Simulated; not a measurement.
CsI built on the zincblende prototype, relaxed with r2SCAN in a plane-wave code. Space group F-43m (No. 216), cubic; conventional cell a = 8.742 Å, 83.51 Å³ an atom. Cs has 4 I at 3.79 Å; I has 4 Cs at 3.79 Å.

The axes x, y and z are those of this cell:
```yaml
crystal:
  lattice:
    - [0.00000, 4.37102, 4.37102]
    - [4.37102, 0.00000, 4.37102]
    - [4.37102, 4.37102, 0.00000]
  atoms:
    - { symbol: Cs, position: [0.00000, 0.00000, 0.00000] }
    - { symbol: I, position: [0.25000, 0.25000, 0.25000] }
```

Unstrained: PBE gives an indirect gap of 3.718 eV, from W to Γ; the least direct gap is 3.846 eV at Γ. The r2SCAN gap is indirect, 4.286 eV (W to Γ), below the direct gap of 4.411 eV at Γ. HSE06 gives an indirect gap of 4.636 eV, from W to Γ; the least direct gap is 4.766 eV at Γ. Meshes: PBE 6×6×6, r2SCAN 6×6×6, HSE06 4×4×4. Strains are changes of length per length. After each strain the atoms were relaxed again with r2SCAN within the symmetry that the strain leaves, so tilts or polar shifts that break it weren't tested; points keep the names that they have in the unstrained zone. Spin-unpolarised throughout. Whether this structure exists isn't addressed.

Question: Apply uniaxial -2.0 % along x, other directions held. How far does the gap move, against the unstrained cell?

Answer: HSE06: the gap goes from 4.636 to 4.654 eV (+0.018 eV).

Question: Estimate what isotropic +2.5 % on every length does to the gap.

Answer: PBE: the gap goes from 3.718 to 3.634 eV (-0.084 eV). r2SCAN: the gap goes from 4.286 to 4.228 eV (-0.058 eV). HSE06: the gap goes from 4.636 to 4.545 eV (-0.091 eV). The r2SCAN energy rises by 8.7 meV an atom.

Question: For epitaxial +3.0 % in the xy plane, how far does the free direction move, and what happens to the gap?

Answer: The normal strain at zero normal stress is -7.16 %, 2.39 of the in-plane strain with the sign turned. HSE06: the gap goes from 4.636 to 4.620 eV (-0.016 eV); the edges move from W → Γ to X → Γ.

No spin-orbit coupling is included; it can move band edges with weight on the heavy atoms by tenths of an eV.

The meshes of the hybrids are coarse, so their gaps aren't converged to the digits shown.

Wall time of the runs with 2 atoms in the input: PBE single point (2 runs), 6 to 8.9 s each; r2SCAN single point (2 runs), 13 to 18 s each; HSE06 single point (4 runs), 3.7 to 5 min each. They ran on 2 threads (processor not recorded). Each time covers all that its run computed. The program was a development build.
